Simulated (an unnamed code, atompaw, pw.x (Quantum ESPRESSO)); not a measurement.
From atom to crystal: PAW (atompaw) potential for Pb (Z = 82)

lead (Pb), PAW, made with atompaw 4.2.0.5 (PBE, scalar-relativistic). Core [Kr] 4d10 4f14, reference 5s2 5p6 5d10 6s2 6p2. Waves: 5s (bound): rc 1.60 bohr; 6s (bound): rc 1.25 bohr; 5p (bound): rc 1.45 bohr; 6p (bound): rc 1.65 bohr; 5d (bound): rc 2.40 bohr; 5d channel at -1.1 Ry: rc 2.40 bohr. Local part: troulliermartins scheme with l = 3 at 0 Ry, radius 2.15 bohr. Core correction: smooth core density matched at 2.15 bohr. Augmentation charge: gaussian compensation charge, radius 2.12 bohr; PAW radius 2.40 bohr; waves and projectors: modrrkj vanderbiltortho.

Atomic tests: cutoffs needed: 50 Ry and 90 Ry (the cutoffs (Ry, on a coarse ladder) from which the occupation-weighted sum of valence levels, in a spherical-Bessel basis at the reference potential, stays within 10 and 1 mRy of its value at 400 Ry); ghost test: no extra level below or beside the all-electron valence levels (s, p, d, f tested) (spherical-Bessel basis up to 400 Ry, 20 bohr box); lowest eigenvalue of the overlap operator: 0.39 (s channel).

Crystal test: sc Pb in pw.x 7.5, no spin, 10³ k-points, Fermi–Dirac smearing 0.01 Ry, cutoffs 110/900 Ry. The reference is all-electron LAPW (unnamed code) with the same functional, mesh and smearing; V0 and B0 come from Birch–Murnaghan fits to the pressures at five volumes. Errors are pseudo minus all-electron; Δ is the rms difference of the E(V) curves that follow from these fits, minima aligned, over ±6 % about the mean V0. Mesh and smearing are coarse, so the numbers serve the comparison and aren't converged zero-temperature values; the lattice is a test structure that the element need not adopt.

| V (Å³/atom) | P all-electron (GPa) | P pseudo (GPa) |
| --- | --- | --- |
| 32.825 | 1.89 | 1.72 |
| 33.689 | 0.81 | 0.66 |
| 34.553 | -0.11 | -0.26 |
| 35.417 | -0.91 | -1.03 |
| 36.281 | -1.60 | -1.71 |

All-electron: a0 = 3.254 Å (V0 = 34.44 Å³/atom), B0 = 34.9 GPa.

Pseudopotential: mean pressure error (GPa): -0.14; a0 (Å): 3.249; a0 error (%): -0.14; B0 error (%): +0.5; Δ (meV/atom): 1.1.

Task: At the middle volume, how do free energy and pressure move when the wave cutoff is lowered (ecutrho held at 900 Ry)?

Result:

| cutoff (Ry) | shift of F (meV/atom) | shift of P (GPa) |
| --- | --- | --- |
| 50 | +104.9 | -1.99 |
| 66 | +15.4 | -0.09 |
| 88 | +5.9 | -0.18 |

Input at the middle volume:

```
&control
  calculation='scf', prefix='x', pseudo_dir='./', outdir='./tmp', tstress=.true., disk_io='none'
/
&system
  ibrav=0, nat=1, ntyp=1, ecutwfc=110, ecutrho=900, nbnd=20,
  occupations='smearing', smearing='fd', degauss=0.01
/
&electrons
  conv_thr=1e-09, mixing_beta=0.4, electron_maxstep=70
/
ATOMIC_SPECIES
Pb 1.0 Pb.UPF
CELL_PARAMETERS angstrom
  3.25708121 0.00000000 0.00000000
  0.00000000 3.25708121 0.00000000
  0.00000000 0.00000000 3.25708121
ATOMIC_POSITIONS crystal
Pb 0.0000 0.0000 0.0000
K_POINTS automatic
10 10 10 0 0 0
```

```bash
pw.x < Pb.scf.in > Pb.scf.out
```

Lines of the output:

```
Message from routine setup:
     using ibrav=0 with symmetry is DISCOURAGED, use correct ibrav instead
     lattice parameter (alat)  =       6.1550  a.u.
     unit-cell volume          =     233.1752 (a.u.)^3
     number of electrons       =        22.00
     number of Kohn-Sham states=           20
     kinetic-energy cutoff     =     110.0000  Ry
     charge density cutoff     =     900.0000  Ry
     scf convergence threshold =      1.0E-09
     Exchange-correlation= SLA PW PBX PBC
     number of k points=    56  Fermi-Dirac smearing, width (Ry)=  0.0100
     iteration #  1     ecut=   110.00 Ry     beta= 0.40
     total energy              =   -1116.86443781 Ry
     estimated scf accuracy    <       0.00123093 Ry
     iteration #  2     ecut=   110.00 Ry     beta= 0.40
     total energy              =   -1116.86529010 Ry
     estimated scf accuracy    <       0.00053249 Ry
     iteration #  3     ecut=   110.00 Ry     beta= 0.40
     total energy              =   -1116.86549816 Ry
     estimated scf accuracy    <       0.00003506 Ry
     iteration #  4     ecut=   110.00 Ry     beta= 0.40
     total energy              =   -1116.86551156 Ry
     estimated scf accuracy    <       0.00000912 Ry
     iteration #  5     ecut=   110.00 Ry     beta= 0.40
     total energy              =   -1116.86551378 Ry
     estimated scf accuracy    <       0.00000002 Ry
     iteration #  6     ecut=   110.00 Ry     beta= 0.40
     total energy              =   -1116.86551381 Ry
     estimated scf accuracy    <          3.0E-09 Ry
     iteration #  7     ecut=   110.00 Ry     beta= 0.40
     the Fermi energy is    10.1990 ev
!    total energy              =   -1116.86551382 Ry
     estimated scf accuracy    <          4.5E-10 Ry
     smearing contrib. (-TS)   =      -0.00281597 Ry
     The total energy is F=E-TS. E is the sum of the following terms:
     one-electron contribution =    -242.15083531 Ry
     hartree contribution      =     153.61940917 Ry
     xc contribution           =     -34.51575364 Ry
     ewald contribution        =    -223.11192317 Ry
     one-center paw contrib.   =    -770.70359491 Ry
     convergence has been achieved in   7 iterations
          total   stress  (Ry/bohr**3)                   (kbar)     P=       -2.61
     Message from routine punch:
     Nothing written, as per user request (disk_io='none')
```

The run at the middle volume (56 k-points, 7 iterations) took about 56 s on one core of a shared host (Intel(R) Xeon(R) Platinum 8488C, 96 threads, 744 GiB, load 30).
